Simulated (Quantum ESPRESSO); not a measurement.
## ZnS: valence-band photoemission

What would valence photoemission of ZnS look like, and what sets its shape?

Method: DFT, PBE, plane waves, ultrasoft GBRV pseudopotentials, scalar-relativistic, in the first sound run; inputs show where later runs differ, in Quantum ESPRESSO 7.5.

The database entry behind the starting cell differs from later determinations by our own check (about 0.4 % short), so it need not match the best structure at ambient conditions.

### 1. The structure

Symmetry: P6_3mc, No. 186, hexagonal system. The conventional cell has a = 3.811 Å, b = 3.811 Å, c = 6.234 Å, α = 90.00°, β = 90.00°, γ = 120.00°. Nearest to Zn lie 4 S at 2.31 to 2.40 Å. Nearest to S lie 4 Zn at 2.31 to 2.40 Å. Farther neighbours and most contacts between anions are not listed.

Structure file:

```cif
data_structure
_symmetry_space_group_name_H-M 'P 1'
_symmetry_Int_Tables_number 1
_cell_length_a 3.8110
_cell_length_b 3.8110
_cell_length_c 6.2340
_cell_angle_alpha 90.000
_cell_angle_beta 90.000
_cell_angle_gamma 120.000
_cell_volume 78.41
loop_
_atom_site_label
_atom_site_type_symbol
_atom_site_fract_x
_atom_site_fract_y
_atom_site_fract_z
_atom_site_occupancy
Zn1 Zn 0.66667 0.33333 0.50000 1
Zn2 Zn 0.33333 0.66667 0.00000 1
S3 S 0.66667 0.33333 0.88500 1
S4 S 0.33333 0.66667 0.38500 1
```

### 2. The base run: self-consistent run

First the self-consistent run; potential, DOS and bands follow from it in later steps.

Contents of scf.in:

```
&control
  calculation = 'scf'
  prefix = 'pes'
  outdir = './tmp'
  pseudo_dir = './pp'
  tprnfor = .true.
  tstress = .true.
/
&system
  ibrav = 0
  nat = 4
  ntyp = 2
  ecutwfc = 40.0
  ecutrho = 200.0
  occupations = 'smearing'
  nbnd = 38
  smearing = 'fd'
  degauss = 0.00147
/
&electrons
  conv_thr = 2.4e-08
  mixing_beta = 0.5
  electron_maxstep = 120
/
ATOMIC_SPECIES
Zn 65.3800 zn_pbe_v1.uspp.F.UPF
S 32.0600 s_pbe_v1.4.uspp.F.UPF
CELL_PARAMETERS angstrom
 3.811000000 0.000000000 0.000000000
 -1.905500000 3.300422814 0.000000000
 0.000000000 0.000000000 6.234000000
ATOMIC_POSITIONS crystal
Zn 0.666666667 0.333333333 0.500000000
Zn 0.333333333 0.666666667 0.000000000
S 0.666666667 0.333333333 0.885000000
S 0.333333333 0.666666667 0.385000000
K_POINTS automatic
12 12 4 0 0 0
```

Launch:

```
$ OMP_NUM_THREADS=1 mpirun -n 4 pw.x -nk 4 -in scf.in > scf.out
```

The program printed:

```text
Program PWSCF v.7.5 starts

     This program is part of the open-source Quantum ESPRESSO suite
     for quantum simulation of materials; please cite
         "P. Giannozzi et al., J. Phys.:Condens. Matter 21 395502 (2009);
         "P. Giannozzi et al., J. Phys.:Condens. Matter 29 465901 (2017);
         "P. Giannozzi et al., J. Chem. Phys. 152 154105 (2020);
          URL
     in publications or presentations arising from this work. More details at

     Parallel version (MPI & OpenMP), running on       4 processor cores
     Number of MPI processes:                 4
     Threads/MPI process:                     1

     MPI processes distributed on     1 nodes
     150404 MiB available memory on the printing compute node when the environment starts

     Current dimensions of program PWSCF are:
     Max number of different atomic species (ntypx) = 10
     Max number of k-points (npk) =  40000
     Max angular momentum in pseudopotentials (lmaxx) =  4
     Message from routine setup:
     using ibrav=0 with symmetry is DISCOURAGED, use correct ibrav instead

     K-points division:     npool     =       4
     Subspace diagonalization in iterative solution of the eigenvalue problem:
     a serial algorithm will be used

     G-vector sticks info
     --------------------
     sticks:   dense  smooth     PW     G-vecs:    dense   smooth      PW
     Sum         721     583    163                25277    18137    3009

     Using Slab Decomposition

     bravais-lattice index     =            0
     lattice parameter (alat)  =       7.2017  a.u.
     unit-cell volume          =     529.1416 (a.u.)^3
     number of atoms/cell      =            4
     number of atomic types    =            2
     number of electrons       =        52.00
     number of Kohn-Sham states=           38
     kinetic-energy cutoff     =      40.0000  Ry
     charge density cutoff     =     200.0000  Ry
     scf convergence threshold =      2.4E-08
     mixing beta               =       0.5000
     number of iterations used =            8  plain     mixing
     Exchange-correlation=  SLA  PW   PBX  PBC
                           (   1   4   3   4   0   0   0)

     celldm(1)=   7.201746  celldm(2)=   0.000000  celldm(3)=   0.000000
     celldm(4)=   0.000000  celldm(5)=   0.000000  celldm(6)=   0.000000

     crystal axes: (cart. coord. in units of alat)
               a(1) = (   1.000000   0.000000   0.000000 )
               a(2) = (  -0.500000   0.866025   0.000000 )
               a(3) = (   0.000000   0.000000   1.635791 )

     reciprocal axes: (cart. coord. in units 2 pi/alat)
               b(1) = (  1.000000  0.577350 -0.000000 )
               b(2) = (  0.000000  1.154701  0.000000 )
               b(3) = (  0.000000 -0.000000  0.611325 )

     PseudoPot. # 1 for Zn read from file:
     ./pp/zn_pbe_v1.uspp.F.UPF
     Pseudo is Ultrasoft, Zval = 20.0
     Generated by new atomic code, or converted to UPF format
     Using radial grid of  943 points,  6 beta functions with:
                l(1) =   0
                l(2) =   0
                l(3) =   1
                l(4) =   1
                l(5) =   2
                l(6) =   2
     Q(r) pseudized with  8 coefficients,  rinner =    1.100   1.100   1.100
                                                       1.100   1.100

     PseudoPot. # 2 for S  read from file:
     ./pp/s_pbe_v1.4.uspp.F.UPF
     Pseudo is Ultrasoft + core correction, Zval =  6.0
     Generated by new atomic code, or converted to UPF format
     Using radial grid of  907 points,  6 beta functions with:
                l(1) =   0
                l(2) =   0
                l(3) =   1
                l(4) =   1
                l(5) =   2
                l(6) =   2
     Q(r) pseudized with  8 coefficients,  rinner =    1.300   1.300   1.300
                                                       1.300   1.300

     atomic species   valence    mass     pseudopotential
     Zn               20.00    65.38000     Zn( 1.00)
     S                 6.00    32.06000     S ( 1.00)

     12 Sym. Ops. (no inversion) found ( 6 have fractional translation)

   Cartesian axes

     site n.     atom                  positions (alat units)
         1        Zn     tau(   1) = (   0.5000000   0.2886751   0.8178956  )
         2        Zn     tau(   2) = (  -0.0000000   0.5773503   0.0000000  )
         3        S      tau(   3) = (   0.5000000   0.2886751   1.4476752  )
         4        S      tau(   4) = (  -0.0000000   0.5773503   0.6297796  )

     number of k points=    57  Fermi-Dirac smearing, width (Ry)=  0.0015
                       cart. coord. in units 2pi/alat
        k(    1) = (   0.0000000   0.0000000   0.0000000), wk =   0.0034722
        k(    2) = (   0.0000000   0.0000000   0.1528312), wk =   0.0069444
        k(    3) = (   0.0000000   0.0000000  -0.3056625), wk =   0.0034722
        k(    4) = (   0.0000000   0.0962250   0.0000000), wk =   0.0208333
        k(    5) = (   0.0000000   0.0962250   0.1528312), wk =   0.0416667
        k(    6) = (   0.0000000   0.0962250  -0.3056625), wk =   0.0208333
        k(    7) = (   0.0000000   0.1924501   0.0000000), wk =   0.0208333
        k(    8) = (   0.0000000   0.1924501   0.1528312), wk =   0.0416667
        k(    9) = (   0.0000000   0.1924501  -0.3056625), wk =   0.0208333
        k(   10) = (   0.0000000   0.2886751   0.0000000), wk =   0.0208333
        k(   11) = (   0.0000000   0.2886751   0.1528312), wk =   0.0416667
        k(   12) = (   0.0000000   0.2886751  -0.3056625), wk =   0.0208333
        k(   13) = (   0.0000000   0.3849002   0.0000000), wk =   0.0208333
        k(   14) = (   0.0000000   0.3849002   0.1528312), wk =   0.0416667
        k(   15) = (   0.0000000   0.3849002  -0.3056625), wk =   0.0208333
        k(   16) = (   0.0000000   0.4811252   0.0000000), wk =   0.0208333
[...]
k(   50) = (   0.2500000   0.4330127   0.1528312), wk =   0.0416667
        k(   51) = (   0.2500000   0.4330127  -0.3056625), wk =   0.0208333
        k(   52) = (   0.2500000   0.5292377   0.0000000), wk =   0.0416667
        k(   53) = (   0.2500000   0.5292377   0.1528312), wk =   0.0833333
        k(   54) = (   0.2500000   0.5292377  -0.3056625), wk =   0.0416667
        k(   55) = (   0.3333333   0.5773503   0.0000000), wk =   0.0069444
        k(   56) = (   0.3333333   0.5773503   0.1528312), wk =   0.0138889
        k(   57) = (   0.3333333   0.5773503  -0.3056625), wk =   0.0069444

     Dense  grid:    25277 G-vectors     FFT dimensions: (  36,  36,  54)

[...]
15.0942  15.2451  15.9742  16.5356  19.3988  19.8826

          k = 0.0000 0.1925 0.1528 (  2271 PWs)   bands (ev):

  -118.0564-118.0563 -72.2270 -72.2269 -72.2256 -72.2256 -72.2256 -72.2256
[...]
14.8890  15.1716  16.5871  17.0742  19.6772  19.9347

          k = 0.0000 0.1925-0.3057 (  2268 PWs)   bands (ev):

  -118.0564-118.0564 -72.2270 -72.2270 -72.2256 -72.2256 -72.2256 -72.2256
[...]
14.2620  14.2620  18.1567  18.1567  18.4389  18.4389

          k = 0.0000 0.2887 0.0000 (  2253 PWs)   bands (ev):

  -118.0564-118.0563 -72.2270 -72.2269 -72.2256 -72.2256 -72.2256 -72.2256
[...]
15.2416  15.7322  16.1156  16.8130  19.0487  20.2884

          k = 0.0000 0.2887 0.1528 (  2258 PWs)   bands (ev):

  -118.0564-118.0563 -72.2270 -72.2269 -72.2256 -72.2256 -72.2256 -72.2256
[...]
15.2316  15.7176  16.3534  17.2148  19.3057  19.7853

          k = 0.0000 0.2887-0.3057 (  2266 PWs)   bands (ev):

  -118.0564-118.0564 -72.2270 -72.2270 -72.2256 -72.2256 -72.2256 -72.2256
[...]
14.9327  14.9327  17.9469  17.9469  18.3581  18.3581

          k = 0.0000 0.3849 0.0000 (  2262 PWs)   bands (ev):

  -118.0564-118.0563 -72.2270 -72.2269 -72.2257 -72.2256 -72.2256 -72.2256
[...]
15.4740  16.4746  17.1607  17.7104  18.6617  20.2773

          k = 0.0000 0.3849 0.1528 (  2254 PWs)   bands (ev):

  -118.0564-118.0563 -72.2270 -72.2269 -72.2257 -72.2256 -72.2256 -72.2256
[...]
15.6035  16.6202  16.7649  17.9392  19.2425  19.8124

          k = 0.0000 0.3849-0.3057 (  2274 PWs)   bands (ev):

  -118.0564-118.0564 -72.2270 -72.2270 -72.2256 -72.2256 -72.2256 -72.2256
[...]
15.4741  15.4741  17.9584  17.9584  18.7098  18.7098

          k = 0.0000 0.4811 0.0000 (  2262 PWs)   bands (ev):

  -118.0563-118.0563 -72.2270 -72.2269 -72.2256 -72.2256 -72.2256 -72.2256
[...]
15.7908  17.6541  18.2795  18.8503  18.9200  19.7841

          k = 0.0000 0.4811 0.1528 (  2269 PWs)   bands (ev):

[...]
k = 0.0000 0.4811-0.3057 (  2268 PWs)   bands (ev):

[...]
k = 0.0000-0.5774 0.0000 (  2272 PWs)   bands (ev):

[...]
k = 0.0000-0.5774 0.1528 (  2258 PWs)   bands (ev):

[...]
k = 0.0000-0.5774-0.3057 (  2264 PWs)   bands (ev):

[...]
k = 0.0833 0.1443 0.0000 (  2251 PWs)   bands (ev):

[...]
k = 0.0833 0.1443 0.1528 (  2269 PWs)   bands (ev):

[...]
k = 0.0833 0.1443-0.3057 (  2266 PWs)   bands (ev):

[...]
k = 0.0833 0.2406 0.0000 (  2254 PWs)   bands (ev):

[...]
k = 0.0833 0.2406 0.1528 (  2255 PWs)   bands (ev):

[...]
k = 0.0833 0.2406-0.3057 (  2264 PWs)   bands (ev):

[...]
k = 0.0833 0.3368-0.3057 (  2262 PWs)   bands (ev):

[...]
k = 0.0833 0.4330-0.3057 (  2258 PWs)   bands (ev):

[...]
k = 0.0833 0.5292-0.3057 (  2264 PWs)   bands (ev):

[...]
k = 0.1667 0.2887-0.3057 (  2264 PWs)   bands (ev):

[...]
k = 0.1667 0.3849-0.3057 (  2256 PWs)   bands (ev):

[...]
k = 0.1667 0.4811-0.3057 (  2258 PWs)   bands (ev):

[...]
k = 0.1667 0.5774 0.0000 (  2262 PWs)   bands (ev):

[...]
k = 0.1667 0.5774 0.1528 (  2263 PWs)   bands (ev):

[...]
k = 0.1667 0.5774-0.3057 (  2250 PWs)   bands (ev):

[...]
k = 0.2500 0.4330 0.0000 (  2261 PWs)   bands (ev):

[...]
k = 0.2500 0.4330 0.1528 (  2252 PWs)   bands (ev):

  -118.0563-118.0563 -72.2270 -72.2269 -72.2256 -72.2256 -72.2256 -72.2256
[...]
k = 0.2500 0.4330-0.3057 (  2250 PWs)   bands (ev):

  -118.0563-118.0563 -72.2270 -72.2270 -72.2256 -72.2256 -72.2256 -72.2256
[...]
k = 0.2500 0.5292 0.0000 (  2255 PWs)   bands (ev):

  -118.0563-118.0563 -72.2270 -72.2269 -72.2256 -72.2256 -72.2256 -72.2256
[...]
k = 0.2500 0.5292 0.1528 (  2266 PWs)   bands (ev):

  -118.0563-118.0563 -72.2270 -72.2269 -72.2256 -72.2256 -72.2256 -72.2256
[...]
16.1318  16.7338  17.6105  18.1562  19.0454  19.4835

          k = 0.2500 0.5292-0.3057 (  2262 PWs)   bands (ev):

  -118.0563-118.0563 -72.2270 -72.2270 -72.2256 -72.2256 -72.2256 -72.2256
[...]
16.0613  16.0613  17.9882  17.9882  20.6167  20.6167

          k = 0.3333 0.5774 0.0000 (  2277 PWs)   bands (ev):

  -118.0563-118.0563 -72.2269 -72.2269 -72.2256 -72.2256 -72.2256 -72.2256
[...]
0.9488   0.9798   1.2109   1.2109   2.4733   2.4733   2.9647   4.6226
     4.6232   4.6232  11.3064  12.7416  12.7416  14.7217  14.7408  14.7408
    16.4575  16.4575  16.9929  18.1134  18.1134  18.7275

          k = 0.3333 0.5774 0.1528 (  2271 PWs)   bands (ev):

  -118.0563-118.0563 -72.2269 -72.2269 -72.2256 -72.2256 -72.2256 -72.2256
    -5.1727  -5.1727   0.5770   0.7003   0.7003   0.7753   0.8892   0.8892
     0.9458   0.9559   1.2686   1.2686   2.2431   2.2431   3.1835   4.3325
     5.1055   5.1055  11.9007  12.0669  12.0669  14.2529  14.2529  14.4852
    16.7890  17.0870  17.0870  17.2006  18.9134  18.9134

          k = 0.3333 0.5774-0.3057 (  2268 PWs)   bands (ev):

  -118.0563-118.0563 -72.2270 -72.2270 -72.2256 -72.2256 -72.2256 -72.2256
    -5.1647  -5.1647   0.6615   0.6615   0.6702   0.6702   0.8636   0.8636
     0.9423   0.9423   1.3235   1.3235   2.0610   2.0610   3.7248   3.7248
     5.5791   5.5791  11.3672  11.3672  13.3085  13.3085  14.1348  14.1348
    16.5412  16.5412  17.0738  17.0738  20.7366  20.7366

     the Fermi energy is     7.9174 ev

!    total energy              =    -971.53755110 Ry
     estimated scf accuracy    <       0.00000002 Ry
     smearing contrib. (-TS)   =       0.00000000 Ry
     internal energy E=F+TS    =    -971.53755110 Ry

     The total energy is F=E-TS. E is the sum of the following terms:
     one-electron contribution =    -908.87478863 Ry
     hartree contribution      =     468.37236146 Ry
     xc contribution           =    -101.42005907 Ry
     ewald contribution        =    -429.61506487 Ry

     convergence has been achieved in   8 iterations

     Forces acting on atoms (cartesian axes, Ry/au):

     atom    1 type  1   force =    -0.00000000   -0.00000000    0.01250649
     atom    2 type  1   force =     0.00000000    0.00000000    0.01250649
     atom    3 type  2   force =    -0.00000000    0.00000000   -0.01250649
     atom    4 type  2   force =     0.00000000    0.00000000   -0.01250649

     Total force =     0.025013     Total SCF correction =     0.000007

     Computing stress (Cartesian axis) and pressure

          total   stress  (Ry/bohr**3)                   (kbar)     P=       22.60
   0.00020020  -0.00000000   0.00000000           29.45       -0.00        0.00
   0.00000000   0.00020020   0.00000000            0.00       29.45        0.00
  -0.00000000  -0.00000000   0.00006050           -0.00       -0.00        8.90

     XML data file, charge density, pseudopotentials, collected wavefunctions

     Called by init_run:

     Called by electrons:

     Called by c_bands:

     Called by *egterg:

     Called by h_psi:
                                        0.00s GPU  (     599 calls)

     General routines

     Parallel routines

=------------------------------------------------------------------------------=
   JOB DONE.
=------------------------------------------------------------------------------=
```

It took 22 s on 4 MPI ranks of Intel Xeon Platinum 8488C (Sapphire Rapids), shared host; 85 s of CPU time.

Numbers from this step:

* free energy: -13218.4418 eV
* Fermi energy: 7.917 eV
* pressure: 2.260 GPa
* gap on the k-mesh: 2.242 eV

At this level the gap is 2.24 eV on the k-mesh of the self-consistent run, which can miss the band edges.

(Continued in part 2 of 15.)

[Logs are printed without paths, hosts, clocks, repeated set-up lines and the standing remarks that a program may print on its own settings, such as how far it seeks lower states.]

[Hosts, paths, dates, database ids (printed as entryN), source tags and the programs' standing remarks are cut or masked in the printed files.]

[Maps of the electrostatic potential energy from the unnamed code leave out the sawtooth potential of an applied field or a dipole correction, so their vacuum need not be flat; work functions include it.]

[Peak lists hold at most the 14 tallest peaks of each spectrum; further lines can be left out.]
